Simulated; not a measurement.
# H started in the widest void in cubic perovskite BaZrO3, 41 atoms, charge +1

All numbers come from an electronic-structure code (PAW, plane waves, no spin–orbit coupling) at the single k point (¼, ¼, ¼) without its symmetry partners. The atoms were relaxed with PBEsol in a fixed cell; other functionals are single points on those atoms unless said otherwise. The valence top and gap of the host come from its small cell on a dense mesh, with the band extrema sought between the mesh points, lined up by the mean potential, PBEsol gap 3.17 eV, HSE06 gap 4.74 eV. The charge correction uses an assumed dielectric constant of 40.

Cell: a = 8.362 Å, b = 8.362 Å, c = 8.362 Å, α = 90.00°, β = 90.00°, γ = 90.00°.

Nearest atoms after relaxation, from the placed atom (for vacancies from the middle of the vacant sites): O at 0.99 Å, O at 2.10 Å, O at 2.13 Å, Zr at 2.35 Å, Zr at 2.37 Å, Ba at 2.56 Å, Ba at 2.59 Å, O at 3.04 Å.

Chemical potentials μ are those of reference phases of the elements at zero temperature by the same functional (the usual solids, diamond for C, grey Sn, and the molecules H2, N2, O2, F2, Cl2, Br2 and S8).

| functional | E(defect) − E(host) − Σ nμ + q·E_VBM (eV) | monopole (eV) | alignment (eV) | formation energy at E_F = VBM (eV) | moment (μB) | wall time, shared host |
| --- | --- | --- | --- | --- | --- | --- |
| PBEsol | -1.49 | 0.06 | -0.08 | -1.51 | 0 (no spin) | 8 s on NVIDIA GB200 (relaxation) |
| HSE06 | -2.24 | 0.06 | -0.08 | -2.26 | 0 (no spin) | 7.8 s on NVIDIA GB200 |

Q: How does the monopole term follow by hand for this cubic cell?

A: q²·α·e²/(4πε₀)/(2εL) with the Madelung constant α = 2.837 and e²/4πε₀ = 14.40 eV·Å: 1 × 2.837 × 14.40 / (2 × 40 × 8.362) = 0.06 eV.

HSE06 one-electron levels near the gap (the ten most localised at most), from the host's valence top, not corrected for the charge's images:

```tsv
level (eV)	spin	filling	atoms sharing it	element of the atom with most weight
-0.20	both	2.00	12.2	O
-0.17	both	2.00	19.2	spread
-0.13	both	2.00	20.2	spread
-0.09	both	2.00	17.6	spread
```

All elements are taken at their own reference at once; growth conditions shift these energies, within the limits that competing phases set.

The ideal cubic host may itself distort, and that gain is in these energies.

One k point and a cell of this size can leave errors of several tenths of an eV in such numbers.
